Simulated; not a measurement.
LiBr in the wurtzite structure, relaxed with r2SCAN. The symmetry is P6_3mc (No. 186, hexagonal); a = 4.158 Å, c = 6.687 Å in the conventional setting, 25.03 Å³ an atom. Li has 4 Br at 2.53–2.54 Å; Br has 4 Li at 2.53–2.54 Å.

The axes x, y and z are those of this cell:
```
Li Br
1.0
     4.15775    0.00000    0.00000
    -2.07887    3.60072    0.00000
     0.00000    0.00000    6.68667
Li Br
2 2
Direct
  0.33333 0.66667 0.99773
  0.66667 0.33333 0.49773
  0.33333 0.66667 0.37727
  0.66667 0.33333 0.87727
```

Unstrained: With PBE the gap is 4.975 eV and direct, at Γ. The r2SCAN gap is direct at Γ: 5.638 eV. HSE06 gives a direct gap of 6.153 eV at Γ. Meshes: PBE 12×12×4, r2SCAN 12×12×4, HSE06 6×6×4. Strains are changes of length per length, and xy shears are angles. After each strain the atoms were relaxed again with r2SCAN within the symmetry that the strain leaves, so tilts or polar shifts that break it weren't tested; points keep the names that they have in the unstrained zone. The cell comes from a prototype generator: it can be a known phase or a hypothetical one. Spin polarisation is off.

(1) Apply xy shear, engineering strain (angle) -5.5 %. How far does the gap move, against the unstrained cell?

(2) Estimate what isotropic -5.96 % on every length does to the gap.

Answers

(1) PBE: the gap goes from 4.975 to 4.945 eV (-0.030 eV). r2SCAN: the gap goes from 5.638 to 5.608 eV (-0.030 eV). HSE06: the gap goes from 6.153 to 6.124 eV (-0.029 eV). The r2SCAN energy rises by 1.6 meV an atom.

(2) PBE: the gap goes from 4.975 to 5.498 eV (+0.523 eV). r2SCAN: the gap goes from 5.638 to 6.221 eV (+0.583 eV). HSE06: the gap goes from 6.153 to 6.718 eV (+0.565 eV). The r2SCAN energy rises by 64.5 meV an atom.

Spin-orbit coupling is left out.

The meshes of the hybrids are coarse, so their gaps aren't converged to the digits shown.

Wall-clock times with 4 atoms in the input: PBE single point (3 runs), 1.5 to 16 s each; r2SCAN single point (3 runs), 2.9 to 34 s each; HSE06 single point (3 runs), 26 s to 8.6 min each. They ran on 2 to 4 threads (processor not recorded). Launch command of the longest: `dft run input.yaml --threads 2 --pin off --max-ram 2211MiB --backend cpu --events-out ev --progress --plain --runs-dir out`. Each time covers all that its run computed. The program was a development build.
